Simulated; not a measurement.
Level of theory: DFT PBE, scalar-relativistic, plane waves, PAW. Settings: cutoff 420 eV, Γ-centred meshes spaced at most about 0.3 Å⁻¹, and about 0.25 Å⁻¹ or finer for metals (2π included), Gaussian smearing. No spin polarisation in the final relaxations.

Formation energies are uncorrected and refer to the elements' standard structures at the same level (O₂ as a molecule).

A relaxed structure of ZnCd3Te4 has 27.68 Å³/atom, −0.24 eV/atom against the elements, no gap on its mesh:

```cif
data_structure
_symmetry_space_group_name_H-M 'P 1'
_symmetry_Int_Tables_number 1
_cell_length_a 7.4011
_cell_length_b 7.4011
_cell_length_c 7.4011
_cell_angle_alpha 131.687
_cell_angle_beta 131.687
_cell_angle_gamma 70.724
_cell_volume 221.48
loop_
_atom_site_label
_atom_site_type_symbol
_atom_site_fract_x
_atom_site_fract_y
_atom_site_fract_z
_atom_site_occupancy
Zn1 Zn 0.50000 0.50000 0.00000 1
Cd1 Cd 0.25000 0.75000 0.50000 1
Cd2 Cd 0.00000 0.00000 0.00000 1
Cd3 Cd 0.75000 0.25000 0.50000 1
Te1 Te 0.00000 0.50000 0.50000 1
Te2 Te 0.73429 0.73429 0.00000 1
Te3 Te 0.50000 0.00000 0.50000 1
Te4 Te 0.26571 0.26571 0.00000 1
```

Q: Predict cell, energy and gap of ZnCd3O4 with the same space group and Wyckoff sites.

A: ZnCd3O4 has a = 4.691 Å, c = 9.289 Å: 12.78 Å³/atom, −1.04 eV/atom against the elements, no gap on its mesh. The volume per atom changes by -53.9 % and the formation energy by -0.80 eV/atom (from unrounded values). Covalent radii: Te 1.38 Å, O 0.66 Å; electronegativities 2.10 and 3.44. The cell follows the size of the atom. Around Zn lie 2 O at 2.08 Å and 4 O at 2.35 Å; around Cd on a site of symmetry 4/mmm lie 4 O at 2.35 Å and 2 O at 2.56 Å; around Cd on a site of symmetry -4m2 lie 6 O at 2.32–2.36 Å; O on a site of symmetry 4mm is surrounded by 1 Zn at 2.08 Å, 4 Cd at 2.36 Å and 1 Cd at 2.56 Å; 1 more site not described.

```
CELL_PARAMETERS angstrom
-2.34546 2.34546 4.64468
2.34546 -2.34546 4.64468
2.34546 2.34546 -4.64468
ATOMIC_POSITIONS crystal
Zn 0.50000 0.50000 0.00000
Cd 0.00000 0.00000 0.00000
Cd 0.75000 0.25000 0.50000
Cd 0.25000 0.75000 0.50000
O 0.72445 0.72445 0.00000
O 0.50000 0.00000 0.50000
O 0.27555 0.27555 0.00000
O 0.00000 0.50000 0.50000
```

The two cells were relaxed from separate starts that ended on the same group and sites; neither need be the stable form of its compound. These runs have no spin–orbit coupling, which can matter for Te. The zero gap of ZnCd3O4 I4/mmm may come from the functional, which often closes small gaps. The reference form of Te is held partly by dispersion forces, which this level lacks. Cells relaxed within their symmetry can be saddle points.

Run times: of two of the runs behind this (PBE cell relaxation; inputs of 8 atoms), the shorter took 3.9 min of wall time and the longer 25 min, on one thread of Intel Xeon at 2.5 GHz (Skylake/Cascade Lake). Launch command: `dft run input.yaml --threads 1 --pin off --max-ram 2560MiB --backend cpu --events-out ev --progress --plain --runs-dir out`. The hosts were shared, and the program was a development build.
